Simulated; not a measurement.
Equation of state of chromium, hcp

The calculation used DFT, PBE, plane waves (420 eV) with PAW, scalar-relativistic.

The cell is scaled uniformly from the relaxed one, with fractional coordinates and shape fixed. Energies are extrapolated to zero smearing, pressures are those at the given smearing. Magnetic state: spin not included.

| V (Å³/atom) | E − E₀ (meV/atom) | P (GPa) |
| --- | --- | --- |
| 10.498 | 153.2 | 39.06 |
| 10.975 | 62.2 | 23.27 |
| 11.452 | 13.8 | 10.43 |
| 11.929 | 0.0 | -0.01 |
| 12.406 | 14.3 | -8.50 |
| 12.884 | 51.5 | -15.38 |
| 13.361 | 107.3 | -20.95 |

(1) Fit a third-order Birch-Murnaghan equation.

Results:

(1) V₀ = 11.91 Å³/atom, B₀ = 237 GPa, B₀′ = 4.2.

Time and hardware: 7 timed runs behind this (PBE equation of state; inputs of 2 atoms) took 17 to 31 s of wall time each (median 25 s), on one thread (processor not recorded). The program was a development build.
